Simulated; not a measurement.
**ScAl3N4: the band gap up the ladder of functionals**

The task here is to estimate one member of a computed series from the others.

The runs shown are made with an electronic-structure code. PAW datasets, plane waves. These are computed values for a spin-unpolarised cell that may be hypothetical; none is a measurement.

**The system as given**

The cell was relaxed beforehand with r2SCAN.

Space group P3m1 (No. 156), trigonal; a = 3.196 Å, c = 10.269 Å in the conventional setting, 11.36 Å³ an atom. Around Al lie 4 N at 1.90–1.93 Å; around Al lie 4 N at 1.88–1.92 Å; around Al lie 4 N at 1.90–1.92 Å; around Sc lie 4 N at 2.00–2.16 Å; around N lie 4 Al at 1.90–1.92 Å.

Structure file:

```cif
data_structure
_symmetry_space_group_name_H-M 'P3m1'
_symmetry_Int_Tables_number 156
_cell_length_a 3.1961
_cell_length_b 3.1961
_cell_length_c 10.2695
_cell_angle_alpha 90.000
_cell_angle_beta 90.000
_cell_angle_gamma 120.000
_cell_volume 90.85
loop_
_atom_site_label
_atom_site_type_symbol
_atom_site_symmetry_multiplicity
_atom_site_Wyckoff_symbol
_atom_site_fract_x
_atom_site_fract_y
_atom_site_fract_z
_atom_site_occupancy
Al1 Al 1 b 0.33333 0.66667 0.01095 1
Al2 Al 1 b 0.33333 0.66667 0.48725 1
Al3 Al 1 c 0.66667 0.33333 0.24902 1
Sc1 Sc 1 c 0.66667 0.33333 0.74598 1
N1 N 1 b 0.33333 0.66667 0.19595 1
N2 N 1 b 0.33333 0.66667 0.67063 1
N3 N 1 c 0.66667 0.33333 0.43422 1
N4 N 1 c 0.66667 0.33333 0.95600 1
```

Set-up of the first run:

Contents of input.yaml:

```yaml
crystal:
  lattice:
    - [3.1960668104, 0.0, 0.0]
    - [-1.5980334052, 2.76787505, 0.0]
    - [0.0, 0.0, 10.2694547365]
  atoms:
    - { symbol: Al, position: [0.3333333333, 0.6666666667, 0.010954931] }
    - { symbol: Al, position: [0.3333333333, 0.6666666667, 0.4872518717] }
    - { symbol: Al, position: [0.6666666667, 0.3333333333, 0.2490182807] }
    - { symbol: Sc, position: [0.6666666667, 0.3333333333, 0.7459790645] }
    - { symbol: "N", position: [0.3333333333, 0.6666666667, 0.1959542717] }
    - { symbol: "N", position: [0.3333333333, 0.6666666667, 0.6706282122] }
    - { symbol: "N", position: [0.6666666667, 0.3333333333, 0.434217109] }
    - { symbol: "N", position: [0.6666666667, 0.3333333333, 0.9559962592] }
kpoints:
  mp_grid: { grid: [12, 12, 4] }
  band_path:
    path:
      - [[0.0, 0.0, 0.0], [0.5, 1.570620818124e-17, -1.549410752539e-18], [0.3333333333333, 0.3333333333333, -1.032940501693e-18], [0.0, 0.0, 0.0], [5.152602966721e-36, -4.600016368351e-36, 0.5], [0.5, 1.574373744871e-17, 0.5], [0.3333333333333, 0.3333333333333, 0.5], [5.152602966721e-36, -4.600016368351e-36, 0.5]]
      - [[0.5, 1.574373744871e-17, 0.5], [0.5, 1.570620818124e-17, -1.549410752539e-18]]
      - [[0.3333333333333, 0.3333333333333, 0.5], [0.3333333333333, 0.3333333333333, -1.032940501693e-18]]
    npoints: 10
hamiltonian:
  xc: pbe
scf:
  occupations: { method: fermi_dirac, width: 0.02 }
  n_extra_bands: 6
output:
  forces: true
  stress: true
  eigenvalues: true
```

Run with:

```bash
$ dft run input.yaml --threads 2 --pin off --max-ram 20275MiB --backend cpu --events-out ev --progress --plain --runs-dir out
```

Steps of the session up to this table: PBE bands along the symmetry lines; r2SCAN at the same geometry; HSE06 at the same geometry; PBE0 at the same geometry.

One table of the session follows, with a row left open; its other results are not shown here.

| level | gap (eV) |
| --- | --- |
| PBE | 3.04 |
| r2SCAN | 3.43 |
| HSE06 | 4.30 |
| PBE0 | ? |

**Question.** Estimate the row for PBE0.

As computed: gap (eV): 5.03. In the column «gap (eV)» it is the highest.

Meshes: PBE 12×12×4, r2SCAN 12×12×4, HSE06 6×6×2, PBE0 6×6×2

The gap runs from 3.04 eV (PBE) to 5.03 eV (PBE0). Against HSE06, PBE is short by 1.26 eV, at 71 % of it, and r2SCAN 80 %. PBE0 lies 0.73 eV above HSE06, which differs from it by screening the long-range exchange.

To keep in mind: Warnings in the runs' records: stress scf threshold loose, stress exchange threshold loose.

Wall times with 8 atoms in the input: PBE band structure, 8.8 s on 2 threads; r2SCAN single point, 15 s on 2 threads; PBE0 single point, 22 s on one NVIDIA H100 GPU, with 2 threads; HSE06 single point, 27 s on one NVIDIA H100 GPU, with 2 threads. They ran on 2 threads of AMD EPYC 7R13 (Zen 3), plus one NVIDIA H100 GPU for 2 of the runs. Each time covers all that its run computed. The hosts were shared with other jobs. The program was a development build.
